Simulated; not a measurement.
## Settings compared: AuI₃

The input file (plane waves):

```yaml
crystal:
  lattice:
    - [6.784055, 0.0, 0.0]
    - [0.0, 6.784055, 0.0]
    - [0.0, 0.0, 6.784055]
  atoms:
    - { symbol: I, position: [0.25, 0.0, 0.5] }
    - { symbol: I, position: [0.5, 0.75, 0.0] }
    - { symbol: I, position: [0.75, 0.0, 0.5] }
    - { symbol: I, position: [0.5, 0.25, 0.0] }
    - { symbol: I, position: [0.0, 0.5, 0.75] }
    - { symbol: I, position: [0.0, 0.5, 0.25] }
    - { symbol: Au, position: [0.0, 0.0, 0.0] }
    - { symbol: Au, position: [0.5, 0.5, 0.5] }
  symmetry: { tolerance: 0.0003 }
kpoints:
  mp_grid: { grid: [3, 3, 3], shift: [0, 0, 0] }
magnetization:
  spin_polarized: false
scf:
  occupations: { method: fermi_dirac, width: 0.0155 }
hamiltonian:
  pseudopotentials: { kind: paw }
  xc: pbe
basis:
  ecutwfc: 420
output:
  forces: true
  stress: true
  eigenvalues: true
  write_density: true
  write_potential: true
  elf: true
  volumetric_format: npy
```

Run with:

```bash
dft run input.yaml --threads 1 --pin off --max-ram 2560MiB --backend cpu --events-out ev --progress --plain --runs-dir out
```

Origin of the cell: a known structure type with other elements, at an estimated volume, so it need not be a known compound.

Output of this run (shortened):

```
SCF iter   1: F=—  HF=-71370.436335 eV  Δρ=2.16e-3  dr2=2.42e-2  defer=13
SCF iter   2: F=—  HF=-71370.433872 eV  Δρ=1.21e-3  dr2=9.32e-3  defer=16
SCF iter   3: F=—  HF=-71370.432481 eV  Δρ=5.34e-4  dr2=9.80e-4  defer=16
SCF iter   4: F=—  HF=-71370.432316 eV  Δρ=1.58e-4  dr2=2.10e-4  defer=16
SCF iter   5: F=—  HF=-71370.432309 eV  Δρ=4.45e-5  dr2=1.45e-5  defer=16
SCF iter   6: F=—  HF=-71370.432215 eV  Δρ=1.67e-5  dr2=1.43e-6  defer=16
SCF iter   7: F=—  HF=-71370.432215 eV  Δρ=7.78e-6  dr2=2.31e-7  defer=16
SCF iter   8: F=-71370.432215 eV  HF=-71370.432215 eV  Δρ=2.67e-6  dr2=2.69e-8
SCF 1 converged in 8 iterations: F = -71370.432215 eV  dr2 = 2.69e-8
SCF converged after 8 iterations
Free energy (F): -71370.432215 eV
Harris-Foulkes:  -71370.432215 eV  (|F-HF|=3.43e-9)
Internal energy: -71370.405898 eV  (E = F + TS)
E sigma→0 (E₀):  -71370.419057 eV
Entropy (-TS):   -0.026317 eV (-3.290 meV/atom)
Fermi energy:    5.483074 eV
--- Per-component energies (eV) ---
  E_band       = -3175.953251
  E_kinetic    = 2332.840130
  E_local      = -16974.550352  (includes V_loc(G=0)·N_el)
  E_nonlocal   = -396.339917
  E_hartree    = 8187.999333
  E_xc         = -1210.624708
  E_vxc        = -1302.489619  (∫ρ·V_xc dr)
  E_paw        = -48305.341413  (= ΣΔE_a)
  E_vpaw       = -3211.424998  (= ΣTr[D̂ρ^β])
  E_aug_tail   = 0.002840  (compensation charges beyond the density's cutoff)
  E_ewald      = -15004.391810
  E_smearing   = -0.026317  (= −TS)
  Σ components = -71370.432215   (vs F -71370.432215, Δ=0.00e0)
--- Forces (eV/Å), atoms counted from 1 ---
  atom   1  I     -0.000000     0.000000     0.000000
  atom   2  I      0.000000     0.000000    -0.000000
  atom   3  I      0.000000     0.000000     0.000000
  atom   4  I     -0.000000     0.000000    -0.000000
  atom   5  I      0.000000    -0.000000     0.000000
  atom   6  I      0.000000    -0.000000    -0.000000
  atom   7  Au     0.000000     0.000000     0.000000
  atom   8  Au     0.000000    -0.000000    -0.000000
  max |Σ_I F_I| component: 3.47e-18 eV/Å
--- Stress (GPa, compression-positive) ---
       -2.915627       0.000000       0.000000
        0.000000      -2.915627       0.000000
        0.000000       0.000000      -2.915627
  P = ⅓ Tr σ = -2.9156 GPa (-29.156 kbar)
```

The same input was run again with these changes:

1. `crystal.symmetry` { tolerance: 0.0003 } → { detect: false }; `scf.lower_state_search` default → standard
2. `scf.mixing.algorithm` default → broyden; `scf.mixing.beta` default → 0.7; `scf.mixing.ndim` default → 4; `hamiltonian.pseudopotentials` { kind: paw } → { kind: paw, source: jth }
3. `hamiltonian.hubbard` default → { sites: [{ species: Au, l: d, u_eff: 6.0 }], double_counting: fll }
4. `scf.max_iter` default → 2.5

```json
{"run": "base", "end": "converged", "SCF iterations": "8", "P (GPa)": "-2.92", "max force component (eV/Å)": "0.000", "gap on mesh (eV)": "–", "moment (μB)": "–", "ΔE(σ→0) (meV/atom)": "0"}
{"run": "1", "end": "converged", "SCF iterations": "8", "P (GPa)": "-2.92", "max force component (eV/Å)": "0.000", "gap on mesh (eV)": "–", "moment (μB)": "–", "ΔE(σ→0) (meV/atom)": "0.00"}
{"run": "2", "end": "converged", "SCF iterations": "9", "P (GPa)": "-2.92", "max force component (eV/Å)": "0.000", "gap on mesh (eV)": "–", "moment (μB)": "–", "ΔE(σ→0) (meV/atom)": "–"}
{"run": "3", "end": "converged", "SCF iterations": "10", "P (GPa)": "-2.67", "max force component (eV/Å)": "0.000", "gap on mesh (eV)": "–", "moment (μB)": "–", "ΔE(σ→0) (meV/atom)": "–"}
{"run": "4", "end": "input refused", "SCF iterations": "0", "P (GPa)": "–", "max force component (eV/Å)": "–", "gap on mesh (eV)": "–", "moment (μB)": "–", "ΔE(σ→0) (meV/atom)": "–"}
```

Energies are compared only where functional, datasets, charge and starting cell are the same.

Caveats of the base run: no spin-orbit coupling, though heavy elements are present; the k mesh is coarse if the cell is a metal.

Run 2: the cutoff lies below the datasets' advice.

The base run took 7.6 s on 1 thread of Intel(R) Xeon(R) Platinum 8488C (Sapphire Rapids), with other jobs on the host, peak memory 0.62 GiB, from the program's own first density.
